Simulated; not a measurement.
## Structure search: one Ta₂F candidate

Theory: DFT PBE+D3(BJ), scalar-relativistic, plane waves, PAW. Cutoff 420 eV, Gaussian smearing, Γ-centred meshes. Cell and atoms relax first on a coarse mesh and then on a finer one. In between, the cell is made exact in the group found at 0.06 Å. In metals the finer mesh still leaves noise of several meV/atom or more. The steps can't lower the symmetry of their start. No spin polarisation.

A trial structure of Ta₂F was built thus: sheets of the CuS2 type stacked, one a cell (I4/mmm, No. 139) (elements of the layers in order: Ta2F (CuS2 type)). A sheet's type names the database crystal that the layer was cut from.

```
Ta F
1.0
    -2.27030    2.27030    2.94000
     2.27030   -2.27030    2.94000
     2.27030    2.27030   -2.94000
Ta F
2 1
Direct
  0.50000 0.00000 0.50000
  0.00000 0.50000 0.50000
  0.00000 0.00000 0.00000
```

Energies over the elements count from the elements' standard structures at the same level (F₂ as a molecule), with no fitted energy shifts.

Question: Which structure results?

Answer: The symmetry stays I4/mmm (No. 139). The volume per atom shrinks by 18.9 %, from 20.2 to 16.4 Å³. The shortest distance goes from 2.27 Å (Ta–F) to 2.11 Å (Ta–F). The energy falls by about 0.30 eV/atom (the start's value is from the coarse mesh). Conventional cell: a = 4.228 Å, c = 5.497 Å. Ta is surrounded by 2 F at 2.11 Å, 2 Ta at 2.75 Å and 4 Ta at 2.99 Å; F has 4 Ta at 2.11 Å.

```
CELL_PARAMETERS angstrom
-2.11416 2.11416 2.74843
2.11416 -2.11416 2.74843
2.11416 2.11416 -2.74843
ATOMIC_POSITIONS crystal
Ta 0.50000 0.00000 0.50000
Ta 0.00000 0.50000 0.50000
F 0.00000 0.00000 0.00000
```

Question: Give its energy and gap.

Answer: The formation energy is +0.16 eV/atom. The gap on the 16×16×16 mesh of the 3-atom cell is 0 eV (a metal).

A positive value: parting into the elements would lower its energy.

The last run used Gaussian smearing of 0.10 eV. Spin–orbit coupling, which can matter for Ta, is left out. An odd number of electrons in the primitive cell allows no gap without spin; a larger cell or a magnetic state could open one. The cell is a metal run without spin; a magnetic state may lie lower. A structure relaxed within its symmetry needn't be a true minimum. In all, the 3 runs took 87 s on 1 thread of Arm Neoverse V2, with other jobs on the host.
